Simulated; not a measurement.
## Relaxation: Sb₂Pt

input.yaml:

```yaml
crystal:
  lattice:
    - [6.27250888, -0.06246158, -0.03260405]
    - [-0.06246158, 6.48446584, 0.10028964]
    - [-0.03260405, 0.10028964, 6.16806041]
  atoms:
    - { symbol: Pt, position: [0.009578, 0.05991, 0.999542] }
    - { symbol: Pt, position: [0.496691, 0.989437, 0.513352] }
    - { symbol: Pt, position: [0.500797, 0.480809, 0.015211] }
    - { symbol: Pt, position: [0.992532, 0.467307, 0.478371] }
    - { symbol: Sb, position: [0.361507, 0.328223, 0.389683] }
    - { symbol: Sb, position: [0.096547, 0.572095, 0.912282] }
    - { symbol: Sb, position: [0.889078, 0.115225, 0.654691] }
    - { symbol: Sb, position: [0.5931, 0.854355, 0.130026] }
    - { symbol: Sb, position: [0.58493, 0.630523, 0.613481] }
    - { symbol: Sb, position: [0.888821, 0.375973, 0.141678] }
    - { symbol: Sb, position: [0.110773, 0.865975, 0.404155] }
    - { symbol: Sb, position: [0.384753, 0.081033, 0.904609] }
kpoints:
  mp_grid: { grid: [3, 3, 3], shift: [0.0, 0.0, 0.5] }
magnetization:
  spin_polarized: false
scf:
  occupations: { method: fermi_dirac }
  lower_state_search: "off"
hamiltonian:
  pseudopotentials: { kind: paw }
  xc: r2scan
basis:
  ecutwfc: 500
  fft_grid_basis: typed
relax:
  max_steps: 40
output:
  forces: true
  stress: true
  eigenvalues: true
  populations: true
  elf: true
  write_potential: true
  volumetric_format: npy
  dos:
    e_range: [-12, 8]
    de: 0.05
    projected: { site_lists: { Pt: [Pt], Sb: [Sb] } }
  write_density: true
  bader: false
checkpoint:
  read: saved_state
```

Run with:

```bash
dft run input.yaml --threads 2 --pin off --max-ram 2560MiB --backend cpu --events-out ev --progress --plain --runs-dir out
```

Origin of the cell: a known structure type with other elements, at an estimated volume, so it need not be a known compound.

The smearing width isn't typed, so it takes its default of 0.1 eV.

The saved state is a converged single point of the same cell.

Steps:

```tsv
step	ΔF (meV/atom)	max force component (eV/Å)	SCF iterations	step was
1	0.0	8.391	6	accepted
2	-450.3	4.082	6	accepted
3	-565.5	1.796	6	accepted
4	-591.4	0.055	6	accepted
5	-591.4	0.055	4	accepted
6	-591.4	0.004	6	accepted
7	-591.4	0.004	2	accepted
```

The starting structure.

Space group P1 (No. 1); the run's cell has a = 6.273 Å, b = 6.486 Å, c = 6.169 Å, α = 88.18°, β = 90.61°, γ = 91.13°. Shortest distances: Pt–Sb 2.26 Å, Sb–Sb 2.28 Å.

After:

Space group P-1 (No. 2); the run's cell has a = 6.273 Å, b = 6.486 Å, c = 6.169 Å, α = 88.18°, β = 90.61°, γ = 91.13°. Shortest distances: Pt–Sb 2.58 Å, Sb–Sb 2.73 Å.

```
CELL_PARAMETERS angstrom
6.27251 -0.06246 -0.03260
-0.06246 6.48447 0.10029
-0.03260 0.10029 6.16806
ATOMIC_POSITIONS crystal
Pt 0.99242 0.98508 0.01311
Pt 0.49244 0.98508 0.51309
Pt 0.49241 0.48506 0.01307
Pt 0.99243 0.48508 0.51310
Sb 0.36452 0.35667 0.39378
Sb 0.11809 0.61812 0.89211
Sb 0.86843 0.11193 0.63167
Sb 0.61596 0.85415 0.13636
Sb 0.62036 0.61350 0.63240
Sb 0.86674 0.35202 0.13408
Sb 0.11647 0.85820 0.39453
Sb 0.36885 0.11598 0.88980
```

- Free energy lowered by: 591.4 meV/atom
- Final pressure: 14.01 GPa
- Relaxation steps listed: 7

Caveats: no moments, though an odd count or open d shells may carry them; no spin-orbit coupling, though heavy elements are present; the SCF threshold is looser than advised for a stress; the given cell is far from equilibrium, with atoms too close or a volume far off; the k mesh is coarse if the cell is a metal.

Time: 7.7 min on 2 threads of Arm Neoverse V1, on a shared host, peak memory 1.3 GiB, from a saved density.
